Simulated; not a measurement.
**Cold compression of CaPd (CsCl type)**

```
Ca Pd
1.0
     3.41017    0.00000    0.00000
     0.00000    3.41017    0.00000
     0.00000    0.00000    3.41017
Ca Pd
1 1
Direct
  0.00000 0.00000 0.00000
  0.50000 0.50000 0.50000
```

The cell comes from a relaxation on PAW files under the same functional, begun from a prototype that needn't be the stable phase.

Its volume is scaled at fixed shape and fractional positions.

All numbers are LDA results (scalar-relativistic) from the program, with a Γ-centred 11×11×11 k mesh, Fermi–Dirac smearing of 0.05 eV, no spin polarisation. Methods: LAPW: all electrons, basis error target 0.5 meV/atom; PAW: frozen-core files, cutoff 420 eV.

Energies are extrapolated to zero smearing and count from the unscaled cell; pressure is positive in compression; gaps take the mesh and a band path. No temperature or zero-point motion is included.

The PAW files were made under PBE.

```json
{"V/V0": "1.00", "V (Å³/atom)": "19.83", "P LAPW (GPa)": "-0.01", "ΔE LAPW (eV/atom)": "0.000", "P PAW − LAPW (GPa)": "0.01", "ΔE PAW − LAPW (meV/atom)": "0.0"}
{"V/V0": "0.70", "V (Å³/atom)": "13.88", "P LAPW (GPa)": "56.3", "ΔE LAPW (eV/atom)": "0.749", "P PAW − LAPW (GPa)": "-0.08", "ΔE PAW − LAPW (meV/atom)": "-0.7"}
{"V/V0": "0.50", "V (Å³/atom)": "9.91", "P LAPW (GPa)": "?", "ΔE LAPW (eV/atom)": "?", "P PAW − LAPW (GPa)": "-0.57", "ΔE PAW − LAPW (meV/atom)": "-7.1"}
```

**Question.** Give the missing entry: row "0.50", column "P LAPW (GPa)".

**Answer.** 231.8.

**Question.** Give the missing entry: row "0.50", column "ΔE LAPW (eV/atom)".

**Answer.** 3.827.

**Question.** From the table, what is the rise of the enthalpy H = E + pV up to the last row, and how stiff is the crystal between the last two rows?

**Answer.** ΔH = 3.827 eV + (231.8 GPa × 9.91 Å³ + 0.01 GPa × 19.83 Å³) × 0.006242 eV/(GPa·Å³) = 18.17 eV/atom, of which pV makes 79 %. The mean bulk modulus there is −ΔP/Δln V = 522 GPa.

Timing: 6 timed runs behind this (inputs of 2 atoms) needed 9.2 to 17 s of wall time each (median 14 s), on one thread of Intel Xeon Platinum 8488C (Sapphire Rapids). Launch command: `dft run input.yaml --threads 1 --pin off --max-ram 2048MiB --backend cpu --events-out ev --progress --plain --runs-dir out`. The hosts were shared, and the program was a development build.
